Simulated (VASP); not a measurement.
# MgSe in VASP: one cell, several levels of theory, part 2 of 2

The system is MgSe in the zincblende structure, a generated structure that needn't be the ground state.

VASP 6.6.1, plane waves, PAW.

### 3 r2SCAN at this geometry

INCAR reads:

```
ENCUT = 520.000000
SIGMA = 0.010000
EDIFF = 1.00e-07
ALGO = Normal
METAGGA = R2SCAN
PREC = Accurate
IBRION = -1
ISIF = 2
ISMEAR = 0
NBANDS = 11
NELM = 120
NSW = 0
LASPH = .TRUE.
LCHARG = .TRUE.
LELF = .TRUE.
LWAVE = .FALSE.
LREAL = .FALSE.
```

KPOINTS reads:

```
KPOINTS created by Atomic Simulation Environment
0
Gamma
8 8 8
0 0 0
```

KPOINTS_OPT reads:

```
special points
6
Reciprocal
0.0000000000 0.0000000000 0.0000000000 1
-0.5000000000 -0.5000000000 0.0000000000 1
-0.3750000000 -0.3750000000 0.2500000000 1
-0.3750000000 0.0000000000 0.3750000000 1
0.0000000000 0.0000000000 0.5000000000 1
-0.5000000000 -0.2500000000 0.2500000000 1
```

POSCAR reads:

```
Mg Se
 1.0000000000000000
    -0.0000000000000000    2.9735414862069010    2.9735414862069010
     2.9735414862069010    0.0000000000000000    2.9735414862069010
     2.9735414862069010    2.9735414862069010    0.0000000000000000
 Mg  Se
   1   1
Cartesian
  0.0000000000000000  0.0000000000000000 -0.0000000000000000
  1.4867707431034505  1.4867707431034505  1.4867707431034505
```

Command:

```sh
mpirun -np 1 vasp_std
```

Standard output, without the iteration lines:

```text
POSCAR found type information on POSCAR MgSe
 POSCAR found :  2 types and       2 ions
 -----------------------------------------------------------------------------
|                                                                             |
|                                                                             |
|     You enforced a specific xc type in the INCAR file but a different       |
|     I HOPE YOU KNOW WHAT YOU ARE DOING!                                     |
|                                                                             |
 -----------------------------------------------------------------------------

 LDA part: xc-table for (None), standard interpolation
 POSCAR, INCAR and KPOINTS ok, starting setup
 FFT: planning ... GRIDC
 FFT: planning ... GRID_SOFT
 FFT: planning ... GRID
 WAVECAR not read
 entering main loop
 Start KPOINTS_OPT (optional k-point list driver)
k-point batch [1-6\6]
```

OSZICAR:

```text
N       E                     dE             d eps       ncg     rms          rms(c)
DAV:   1     0.116990497869E+02    0.11699E+02   -0.34058E+03   646   0.592E+02
DAV:   2    -0.209872699060E+02   -0.32686E+02   -0.31531E+02   766   0.958E+01
DAV:   3    -0.228667088480E+02   -0.18794E+01   -0.18772E+01   766   0.265E+01
DAV:   4    -0.228791015461E+02   -0.12393E-01   -0.12392E-01   753   0.259E+00
DAV:   5    -0.228792113808E+02   -0.10983E-03   -0.10983E-03   800   0.235E-01    0.335E+00
DAV:   6    -0.213829572242E+02    0.14963E+01   -0.99899E-01   665   0.466E+00    0.231E+00
DAV:   7    -0.213880841111E+02   -0.51269E-02   -0.26856E-01   713   0.231E+00    0.110E+00
DAV:   8    -0.213980004862E+02   -0.99164E-02   -0.10174E-02   760   0.696E-01    0.123E-01
DAV:   9    -0.213981658330E+02   -0.16535E-03   -0.10916E-03   776   0.144E-01    0.762E-02
DAV:  10    -0.213982666143E+02   -0.10078E-03   -0.13602E-04   707   0.954E-02    0.281E-02
DAV:  11    -0.213982680309E+02   -0.14166E-05   -0.31374E-06   749   0.115E-02    0.414E-03
DAV:  12    -0.213982679631E+02    0.67756E-07   -0.29691E-07   747   0.302E-03
   1 F= -.21398268E+02 E0= -.21398268E+02  d E =-.963517E-13
       N       E                     dE             ncg
DAV:   1     0.308847484769E+03   -0.14296E+04      132
DAV:   2     0.124671715121E+03   -0.18418E+03      153
DAV:   3     0.114548132635E+03   -0.10124E+02      184
DAV:   4     0.114497237274E+03   -0.50895E-01      153
DAV:   5     0.114496668728E+03   -0.56855E-03      170
DAV:   6     0.114496657556E+03   -0.11173E-04      153
DAV:   7     0.114496657309E+03   -0.24696E-06      172
DAV:   8     0.114496657304E+03   -0.50051E-08      134
```

OUTCAR, selected sections:

```text
k-points           NKPTS =     29   k-points in BZ     NKDIM =     29   number of bands    NBANDS=     11

   NELECT =       8.0000    total number of electrons

   dimension x,y,z NGX =    32 NGY =   32 NGZ =   32
   dimension x,y,z NGXF=    64 NGYF=   64 NGZF=   64

  energy-cutoff  :      520.00
  volume of cell :       52.58
      direct lattice vectors                 reciprocal lattice vectors
     0.000000000  2.973541486  2.973541486    -0.168149663  0.168149663  0.168149663
     2.973541486  0.000000000  2.973541486     0.168149663 -0.168149663  0.168149663
     2.973541486  2.973541486  0.000000000     0.168149663  0.168149663 -0.168149663

 k-points in reciprocal lattice and weights: KPOINTS created by Atomic Simulation Env
   0.00000000  0.00000000  0.00000000       0.002
   0.12500000  0.00000000  0.00000000       0.016
   0.25000000  0.00000000  0.00000000       0.016
   0.37500000  0.00000000  0.00000000       0.016
   0.50000000  0.00000000  0.00000000       0.008
   0.12500000  0.12500000  0.00000000       0.012
   0.25000000  0.12500000  0.00000000       0.047
   0.37500000  0.12500000  0.00000000       0.047
[... 21 more k-points ...]

 E-fermi :   0.4020

 k-point     1 :       0.0000    0.0000    0.0000
  band No.  band energies     occupation
      1     -11.6437      2.00000
      2       0.3576      2.00000
      3       0.3576      2.00000
      4       0.3576      2.00000
      5       3.6757      0.00000
      6       8.1238      0.00000
      7       8.1238      0.00000
      8       8.1238      0.00000
      9      11.2919      0.00000
     10      11.2919      0.00000
     11      12.9796      0.00000

 k-point     2 :       0.1250    0.0000    0.0000
  band No.  band energies     occupation
      1     -11.5681      2.00000
      2      -0.3714      2.00000
      3       0.2975      2.00000
      4       0.2975      2.00000
      5       4.3793      0.00000
      6       7.9632      0.00000
      7       8.3048      0.00000
      8       8.3048      0.00000
      9      10.7488      0.00000
     10      10.7488      0.00000
     11      12.8379      0.00000

 k-point     3 :       0.2500    0.0000    0.0000
  band No.  band energies     occupation
      1     -11.3742      2.00000
      2      -1.5784      2.00000
      3       0.1620      2.00000
      4       0.1620      2.00000
      5       5.1969      0.00000
      6       8.1791      0.00000
      7       8.3698      0.00000
      8       8.3698      0.00000
      9      10.7579      0.00000
     10      10.7579      0.00000
     11      11.9934      0.00000

 k-point     4 :       0.3750    0.0000    0.0000
  band No.  band energies     occupation
      1     -11.1610      2.00000
      2      -2.5043      2.00000
      3       0.0382      2.00000
      4       0.0382      2.00000
      5       5.3054      0.00000
      6       8.0426      0.00000
      7       8.0426      0.00000
      8       8.9193      0.00000
      9      12.0591      0.00000
     10      12.0776      0.00000
     11      12.0776      0.00000

 k-point     5 :       0.5000    0.0000    0.0000
  band No.  band energies     occupation
      1     -11.0658      2.00000
      2      -2.8491      2.00000
      3      -0.0102      2.00000
      4      -0.0102      2.00000
      5       5.2609      0.00000
      6       7.8799      0.00000
      7       7.8799      0.00000
      8       9.1560      0.00000
      9      12.8473      0.00000
     10      13.8543      0.00000
     11      13.8543      0.00000

 k-point     6 :       0.1250    0.1250    0.0000
  band No.  band energies     occupation
      1     -11.5430      2.00000
      2      -0.3712      2.00000
      3       0.1586      2.00000
      4       0.1586      2.00000
      5       4.6322      0.00000
      6       7.5410      0.00000
      7       8.5867      0.00000
      8       8.5867      0.00000
      9       9.7191      0.00000
     10      11.5546      0.00000
     11      13.9294      0.00000

 k-point     7 :       0.2500    0.1250    0.0000
  band No.  band energies     occupation
      1     -11.3882      2.00000
      2      -1.2749      2.00000
      3      -0.0235      2.00000
      4       0.0162      2.00000
      5       5.4511      0.00000
      6       7.3139      0.00000
      7       8.3962      0.00000
      8       8.9221      0.00000
      9       9.8135      0.00000
     10      11.6676      0.00000
     11      13.2602      0.00000

 k-point     8 :       0.3750    0.1250    0.0000
  band No.  band energies     occupation
      1     -11.1790      2.00000
      2      -2.2005      2.00000
      3      -0.2056      2.00000
      4      -0.1414      2.00000
      5       5.7629      0.00000
      6       7.4393      0.00000
      7       8.3988      0.00000
      8       8.6936      0.00000
      9      11.0871      0.00000
     10      12.7142      0.00000
     11      12.8840      0.00000

 k-point     9 :       0.5000    0.1250    0.0000
  band No.  band energies     occupation
      1     -11.0402      2.00000
      2      -2.6978      2.00000
      3      -0.4147      2.00000
      4      -0.1394      2.00000
      5       5.7871      0.00000
      6       7.1969      0.00000
      7       8.3468      0.00000
      8       9.4392      0.00000
      9      11.9706      0.00000
     10      13.7214      0.00000
     11      13.7990      0.00000

 k-point    10 :      -0.3750    0.1250    0.0000
  band No.  band energies     occupation
      1     -11.0719      2.00000
      2      -2.5870      2.00000
      3      -0.4955      2.00000
      4      -0.0205      2.00000
      5       5.8760      0.00000
      6       7.3040      0.00000
      7       8.2620      0.00000
      8       9.2995      0.00000
      9      11.6996      0.00000
     10      12.6749      0.00000
     11      13.8721      0.00000

 k-point    11 :      -0.2500    0.1250    0.0000
  band No.  band energies     occupation
      1     -11.2500      2.00000
      2      -1.9228      2.00000
      3      -0.3887      2.00000
      4       0.1581      2.00000
      5       5.8639      0.00000
      6       7.7046      0.00000
      7       8.3207      0.00000
      8       8.4734      0.00000
      9      10.1436      0.00000
     10      12.3268      0.00000
     11      13.1371      0.00000

 k-point    12 :      -0.1250    0.1250    0.0000
  band No.  band energies     occupation
      1     -11.4527      2.00000
      2      -1.0135      2.00000
      3      -0.0721      2.00000
      4       0.2960      2.00000
      5       5.1686      0.00000
      6       7.6965      0.00000
      7       8.4771      0.00000
      8       8.5021      0.00000
      9       9.8409      0.00000
     10      11.1412      0.00000
     11      13.5870      0.00000

 k-point    13 :       0.2500    0.2500    0.0000
  band No.  band energies     occupation
      1     -11.2851      2.00000
      2      -1.4779      2.00000
      3      -0.2628      2.00000
      4      -0.2628      2.00000
      5       5.5088      0.00000
      6       6.6656      0.00000
      7       8.7735      0.00000
      8       9.7767      0.00000
      9       9.7767      0.00000
     10      12.3374      0.00000
     11      15.4673      0.00000

 k-point    14 :       0.3750    0.2500    0.0000
  band No.  band energies     occupation
      1     -11.1151      2.00000
      2      -2.0318      2.00000
      3      -0.5727      2.00000
      4      -0.4182      2.00000
      5       5.4117      0.00000
      6       6.7163      0.00000
      7       8.7321      0.00000
      8      10.0084      0.00000
      9      11.1825      0.00000
     10      13.2751      0.00000
     11      14.7445      0.00000

 k-point    15 :       0.5000    0.2500    0.0000
  band No.  band energies     occupation
      1     -10.9754      2.00000
      2      -2.3878      2.00000
      3      -1.0375      2.00000
      4      -0.4199      2.00000
      5       5.5113      0.00000
      6       7.3657      0.00000
      7       8.8354      0.00000
      8       9.6141      0.00000
      9      11.9622      0.00000
     10      13.8903      0.00000
     11      14.9544      0.00000

 k-point    16 :      -0.3750    0.2500    0.0000
  band No.  band energies     occupation
      1     -10.9594      2.00000
      2      -2.3713      2.00000
      3      -1.3383      2.00000
      4      -0.2680      2.00000
      5       5.9017      0.00000
      6       7.5832      0.00000
      7       9.2491      0.00000
      8       9.3157      0.00000
      9      11.4828      0.00000
     10      11.7374      0.00000
     11      14.8831      0.00000

[... the tables of k-points 17 to 29 left out ...]

  Total       -0.0661106     -0.0661106     -0.0661106      0.0000000      0.0000000      0.0000000
  in kB       -2.0143263     -2.0143263     -2.0143263      0.0000000      0.0000000      0.0000000
  external PRESSURE =      -2.0143263 kB  Pullay stress =       0.0000000 kB

 POSITION                                       TOTAL-FORCE (eV/Angst)
 -----------------------------------------------------------------------------------
      0.00000      0.00000      0.00000         0.000000      0.000000      0.000000
      1.48677      1.48677      1.48677        -0.000000     -0.000000     -0.000000
 -----------------------------------------------------------------------------------
    total drift:                                0.000003      0.000003      0.000003

  FREE ENERGIE OF THE ION-ELECTRON SYSTEM (eV)
  ---------------------------------------------------
  free  energy   TOTEN  =       -21.3982679631 eV

  energy  without entropy=      -21.3982679631  energy(sigma->0) =      -21.39826796
```

Hardware: 1 MPI rank of Intel Xeon Platinum 8488C, shared host.

The levels at the points of KPOINTS_OPT are read from vasprun.xml.

Band energies at the special points (eV, zero at the top of v, the last band that the electrons fill by count):

```csv
point,v−1,v,c,c+1
Γ,0.00,0.00,3.32,7.77
X,-1.12,-1.12,3.88,5.51
U,-1.94,-0.89,4.80,7.00
K,-1.94,-0.89,4.80,7.00
L,-0.37,-0.37,4.90,7.52
W,-1.90,-1.39,5.66,7.88
```

r2SCAN gives a direct gap of 3.32 eV at Γ. The pressure is -0.20 GPa; the forces vanish within 0.01 eV/Å.

### 4 Summary

This closing draws on all 2 parts.

| level | gap (eV) | pressure (GPa) | unnamed code: gap (eV) | unnamed code: pressure (GPa) |
| --- | --- | --- | --- | --- |
| PBE | 2.64 | 1.10 | 2.65 | 1.14 |
| r2SCAN | 3.32 | -0.20 | 3.33 | 0.00 |

The gap runs from 2.64 eV (PBE) to 3.32 eV (r2SCAN). The pressure is highest with PBE (1.1 GPa) and lowest with r2SCAN (-0.2 GPa), which orders the cells that they would relax to. The two programs agree on the gap within 0.03 eV, far less than the spread between functionals. Each program uses its own PAW datasets and cutoff. VASP's cell holds 8 valence electrons and the unnamed code's 26.
